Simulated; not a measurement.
Runs of the program on SiC. The structure is cubic, space group Fm-3m (No. 225). The conventional cell has a = 4.835 Å, b = 4.835 Å, c = 4.835 Å, α = 90.00°, β = 90.00°, γ = 90.00°. Around Si (site symmetry m-3m) lie 6 C at 2.42 Å. Around C (site symmetry m-3m) lie 6 Si at 2.42 Å. The cell was built by a generator and needn't be a form met in nature.

```csv
task,level,cell,points for each segment of the path,gap on the mesh (eV),pressure (GPa),relaxed volume (Å³/atom)
single point,PBEsol0,as given,-,none,-46.9,-
single point,B3LYP,as given,-,none,-38.5,-
band structure,HSE03,as given,4,none,-44.0,-
single point,PBE0,as given,-,none,-45.2,-
band structure,HSE06,as given,4,none,-44.6,-
relaxation of cell and atoms,PBEsol0,relaxed,-,1.34,0.0,(a)
relaxation of cell and atoms,HSE03,relaxed,-,(b),0.0,8.04
relaxation of cell and atoms,PBE0,relaxed,-,1.28,0.0,8.01
```

Alike in all rows: potentials or basis built-in PAW; no spin polarisation; k mesh 5 × 5 × 5; cutoff (eV) 420; smearing fermi-dirac 0.05 eV; the mesh is coarse, so values aren't converged.

**Question.** Estimate the missing entries.

**Answer.** (a) 7.93; (b) 0.29.

Caveats: all runs use coarse meshes; the PAW data sets come from PBE, with cores solved anew for the run's functional, which leaves a small shift of forces and pressure; the pressure on the cell as given is tens of GPa (some runs); the thresholds are loose for stress (some runs); the volume moved by over 15 % (some runs); odd divisions of the mesh miss points on the zone boundary, where band edges often lie, so the gap on the mesh can be too wide (some runs); the plane-wave basis is chosen anew once the cell has moved, so the energies of steps on either side of that aren't comparable (some runs).

A k mesh can miss the band edges.

A gap of «none» marks a metal or a gap under the smearing width.

Run times: 8 timed runs behind this (inputs of 2 atoms) took 6.6 to 59 s of wall time each (median 31 s), on 2 threads of AMD EPYC 7R13 (Zen 3) or AMD EPYC 7R32 (Zen 2), plus one NVIDIA H100 GPU for 6 of the runs. For example: B3LYP single point, 6.6 s on one NVIDIA H100 GPU, with 2 threads; PBEsol0 single point, 10 s on one NVIDIA H100 GPU, with 2 threads; PBEsol0 cell relaxation, 51 s on one NVIDIA H100 GPU, with 2 threads; HSE03 band structure, 59 s on 2 threads. Each time covers all that its run computed. The hosts were shared, and the program was a development build.
